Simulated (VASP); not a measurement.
## A VASP 6.6.1 single-point calculation on CsH

INCAR

```
ISPIN = 2
SIGMA = 0.02
NBANDS = 12
NSW = 0
IBRION = -1
ISIF = 2
LREAL = .FALSE.
IMIX = 1
GGA = PE
PREC = Accurate
EDIFF = 1E-7
ENCUT = 200
LCHARG = .FALSE.
MAGMOM = 2 -2
AMIX = 0.1
LWAVE = .FALSE.
NELM = 98
ISMEAR = -1
LASPH = .TRUE.
```

KPOINTS

```
KPOINTS created by Atomic Simulation Environment
0
Gamma
6 6 6
0 0 0
```

POSCAR

```
Cs H
 1.0000000000000000
    -0.0533596659000000    3.4418149541999998    3.4418149541999998
     3.4418149541999998   -0.0533596659000000    3.4418149541999998
     3.4418149541999998    3.4418149541999998   -0.0533596659000000
 Cs  H
   1   1
Cartesian
 -0.0103699517985248 -0.0103699517985248 -0.0103699517985248
  1.7179375124235250  1.7179375124235250  1.7179375124235248
```

The recommended PBE PAW datasets give the neutral cell 10 valence electrons.

Command

```
mpirun -np 1 vasp_std
```

OSZICAR

```
N       E                     dE             d eps       ncg     rms          rms(c)
DAV:   1     0.462503540288E+02    0.46250E+02   -0.23987E+03  1536   0.332E+02
DAV:   2     0.135206140488E+02   -0.32730E+02   -0.31963E+02  1900   0.876E+01
DAV:   3     0.109659192274E+02   -0.25547E+01   -0.25498E+01  1964   0.262E+01
DAV:   4     0.109253333945E+02   -0.40586E-01   -0.40559E-01  1912   0.364E+00
DAV:   5     0.109247853156E+02   -0.54808E-03   -0.54802E-03  2180   0.362E-01    0.686E+00
DAV:   6     0.789540041855E+01   -0.30294E+01   -0.31324E-02  1732   0.841E-01    0.473E+00
DAV:   7     0.536371146250E+01   -0.25317E+01   -0.18195E-02  1848   0.631E-01    0.325E+00
DAV:   8     0.336404848556E+01   -0.19997E+01   -0.18205E-02  1800   0.645E-01    0.227E+00
DAV:   9     0.188397757892E+01   -0.14801E+01   -0.23170E-02  1748   0.622E-01    0.160E+00
DAV:  10     0.800978051794E+00   -0.10830E+01   -0.64183E-02  1728   0.946E-01    0.115E+00
...
DAV:  90    -0.441060625192E+01   -0.53221E-05   -0.25130E-07  1748   0.215E-03    0.879E-03
DAV:  91    -0.441061086633E+01   -0.46144E-05   -0.21751E-07  1764   0.200E-03    0.815E-03
DAV:  92    -0.441061486716E+01   -0.40008E-05   -0.18830E-07  1740   0.187E-03    0.755E-03
DAV:  93    -0.441061833608E+01   -0.34689E-05   -0.16304E-07  1772   0.174E-03    0.700E-03
DAV:  94    -0.441062134387E+01   -0.30078E-05   -0.14120E-07  1752   0.162E-03    0.649E-03
DAV:  95    -0.441062395184E+01   -0.26080E-05   -0.12231E-07  1752   0.151E-03    0.602E-03
DAV:  96    -0.441062621319E+01   -0.22613E-05   -0.10596E-07  1748   0.141E-03    0.559E-03
DAV:  97    -0.441062817396E+01   -0.19608E-05   -0.91813E-08  1772   0.131E-03    0.518E-03
DAV:  98    -0.441062987416E+01   -0.17002E-05   -0.79569E-08  1740   0.122E-03
   1 F= -.44106299E+01 E0= -.44106299E+01  d E =-.521306E-12  mag=    -0.0000
```

Standard output (part)

```
POSCAR found type information on POSCAR CsH
 POSCAR found :  2 types and       2 ions
 LDA part: xc-table for (Slater+PW92), standard interpolation
 POSCAR, INCAR and KPOINTS ok, starting setup
 WAVECAR not read
 entering main loop
|     The electronic self-consistency was not achieved in the given           |
|     number of steps (NELM). The forces and other quantities evaluated       |
|     might not be reliable so examine the results carefully. If you find     |
|     spurious results, we suggest increasing NELM, if you were close to      |
|     convergence or switching to a different ALGO or adjusting the           |
|     density mixing parameters otherwise.                                    |
```

It didn't converge.

The run took about 88 s on one core of a shared host (Intel Xeon Platinum 8488C) and held 0.15 GiB at most.
